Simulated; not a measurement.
Crystal: Y, fcc type, 1 atom in the cell.

Theory: development build, r²SCAN, all-electron LAPW, point nucleus.

k-mesh 12×12×12 Γ-centred; Fermi–Dirac smearing of 0.1 eV; no spin polarisation.

(1) What equilibrium volume, lattice constant and bulk modulus does this give?

Answers

(1) V₀ = 33.384 Å³/atom (a₀ = 5.111 Å), B₀ = 36.4 GPa, B₀′ = 3.15. The points behind the fit:

```json
{"V (Å³/atom)": "29.880", "a (Å)": "4.9258", "E − E(min) (meV/atom)": "48.08", "P (GPa)": "4.79"}
{"V (Å³/atom)": "30.854", "a (Å)": "4.9788", "E − E(min) (meV/atom)": "23.75", "P (GPa)": "3.24"}
{"V (Å³/atom)": "31.828", "a (Å)": "5.0307", "E − E(min) (meV/atom)": "8.27", "P (GPa)": "1.88"}
{"V (Å³/atom)": "32.803", "a (Å)": "5.0815", "E − E(min) (meV/atom)": "0.66", "P (GPa)": "0.66"}
{"V (Å³/atom)": "33.777", "a (Å)": "5.1313", "E − E(min) (meV/atom)": "0.00", "P (GPa)": "-0.42"}
```

This cubic structure is a model: it isn't the usual form of the substance at ambient conditions, and such phases are metastable or hypothetical.
